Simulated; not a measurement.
This is a one-shot G0W0 calculation with a plane-wave code on ZrO2 (fluorite); the level of theory is G0W0@PBE with 74 empty bands, a screening cutoff of 100 eV and a 6×6×6 mesh. Cell and atoms come from a relaxation with r2SCAN.

Input (YAML):
```yaml
crystal:
  lattice:
    - [0.0, 2.5447135857, 2.5447135857]
    - [2.5447135857, 0.0, 2.5447135857]
    - [2.5447135857, 2.5447135857, 0.0]
  atoms:
    - { symbol: Zr, position: [0.0, 0.0, 0.0] }
    - { symbol: O, position: [0.25, 0.25, 0.25] }
    - { symbol: O, position: [0.75, 0.75, 0.75] }
kpoints:
  mp_grid: { grid: [6, 6, 6] }
hamiltonian:
  xc: pbe
scf:
  occupations: { method: fixed }
gw:
  n_empty_bands: 74
  ecut_chi: 100
  qp_bands: [v2, c2]
  qp_kpoints: band_edges
  screening: { model: contour_deformation }
```

It took 23 s on 1 × NVIDIA H100 80GB HBM3 with 2 threads of AMD EPYC 7R13 Processor (Zen 3) (shared host), load about 2.3 per core; peak host memory 1.4 GiB.

Abridged output:
```
Pseudopotential: Zr, paw, valence charge 12, recommended cutoff 420 eV (normal)
Pseudopotential: O, paw, valence charge 6, recommended cutoff 420 eV (normal)
Functional definition: PBE
Crystal: 3 atoms, lattice volume = 32.957 Å³
Basis set: ecut = 420 eV, 645 PW (Γ)
Bands: 16, of which v1, the nominal top of the filled ones, is band 12 counted from 1 (11 counted from 0)
Symmetry: 48 space group operations
Space group: Fm-3m (ITA 225)
k-points: 16 of 216
SCF converged after 6 iterations
Free energy (F): -5323.814322 eV
Fermi energy:    12.157852 eV
--- G₀W₀: contour deformation, 6 samples at zero and on the imaginary axis and 2 off it, 216 q-points, 74 empty bands' worth ---
    ik  band        ε_KS         Σx   Σc(E_QP)       V_xc       Z   E_QP_lin       E_QP  E_QP is
     0    11     11.6249   -26.1003     4.7103   -21.0435  0.7605    11.2769    11.2783  root
     0    12     11.6249   -26.1003     4.7103   -21.0435  0.7605    11.2769    11.2783  root
     0    13     15.5187   -10.4398    -5.4032   -16.8849  0.8014    16.5728    16.5605  root
     0    14     15.5187   -10.4398    -5.4032   -16.8849  0.8014    16.5728    16.5605  root
     1    11     11.1807   -25.2149     4.5046   -20.3246  0.7604    10.7932    10.7951  root
     1    12     11.1807   -25.2149     4.5046   -20.3246  0.7604    10.7932    10.7951  root
     1    13     15.9612   -11.4646    -5.2451   -17.8007  0.7931    17.0665    17.0522  root
     1    14     15.9612   -11.4646    -5.2451   -17.8007  0.7931    17.0665    17.0522  root
     2    11     10.6352   -25.2158     4.6760   -20.0945  0.7554    10.1871    10.1899  root
     2    12     10.6352   -25.2158     4.6760   -20.0945  0.7554    10.1871    10.1899  root
     2    13     16.2795   -11.5502    -5.4044   -18.0892  0.7893    17.4306    17.4140  root
     2    14     16.2795   -11.5502    -5.4044   -18.0892  0.7893    17.4306    17.4140  root
     3    11     10.5171   -25.8976     4.9563   -20.4772  0.7515    10.0499    10.0531  root
     3    12     10.5171   -25.8976     4.9563   -20.4772  0.7515    10.0499    10.0531  root
     3    13     16.1554   -10.9034    -5.5819   -17.6125  0.7936    17.2989    17.2827  root
     3    14     16.1554   -10.9034    -5.5819   -17.6125  0.7936    17.2989    17.2827  root
     4    11     11.6642   -26.3288     4.7354   -21.2631  0.7602    11.3326    11.3339  root
     4    12     11.6642   -26.3288     4.7354   -21.2631  0.7602    11.3326    11.3339  root
     4    13     15.8147   -10.4749    -5.5711   -17.1230  0.7973    16.9059    16.8917  root
     4    14     16.1764   -11.8726    -5.1676   -18.1454  0.7898    17.2967    17.2816  root
     6    11     10.5518   -25.8080     4.8896   -20.4758  0.7520    10.1064    10.1093  root
     6    12     10.8865   -25.8297     4.7642   -20.6657  0.7553    10.4845    10.4866  root
     6    13     16.3055   -11.6299    -5.1931   -17.9252  0.7906    17.4227    17.4076  root
     6    14     16.3678   -10.9586    -5.6984   -17.8028  0.7897    17.5313    17.5136  root
     7    11     10.0552   -25.2284     4.8902   -19.8429  0.7486     9.5559     9.5599  root
     7    12     11.3475   -26.2951     4.7647   -21.1818  0.7580    10.9973    10.9988  root
     7    13     16.0242   -10.8890    -5.3581   -17.3285  0.7970    17.1197    17.1057  root
     7    14     16.6763   -11.9561    -5.4589   -18.5841  0.7821    17.8646    17.8453  root
     8    11     10.2426   -24.1979     4.4606   -19.2586  0.7551     9.7605     9.7639  root
     8    12     11.6919   -26.4758     4.7450   -21.4126  0.7600    11.3725    11.3737  root
     8    13     15.9822   -10.9052    -5.4646   -17.4643  0.7948    17.0915    17.0767  root
     8    14     16.5515   -12.4253    -5.1996   -18.7815  0.7825    17.7260    17.7081  root
     9    11     11.3177   -26.2026     4.7253   -21.1389  0.7579    10.9779    10.9793  root
     9    12     11.3177   -26.2026     4.7253   -21.1389  0.7579    10.9779    10.9793  root
     9    13     16.2484   -11.7231    -5.0173   -17.8033  0.7903    17.3248    17.3112  root
     9    14     16.4943   -10.6480    -5.9641   -17.7669  0.7861    17.6684    17.6491  root
  […]
```

The points are ik 0 = (0, 0, 0) (Γ), ik 1 = (0, 0, 1/6), ik 2 = (0, 0, 1/3), ik 3 = (0, 0, -1/2), ik 4 = (0, 1/6, 1/6), ik 6 = (0, 1/6, -1/2), ik 7 = (0, 1/6, -1/3), ik 8 = (0, 1/6, -1/6), ik 9 = (0, 1/3, 1/3), ik 10 = (0, 1/3, -1/2), ik 11 = (0, 1/3, -1/3), ik 12 = (0, -1/2, -1/2); band 12 is the last filled one.

The quasiparticle gap on this mesh is 4.65 eV (k = (0, -1/2, -1/2) to Γ), against 3.36 eV from PBE: +1.29 eV. Renormalisation factors Z lie between 0.75 and 0.80. The G0W0 figures hold for the stated bands, cutoff and mesh and aren't extrapolated.

Calculated for a static, non-magnetic cell.
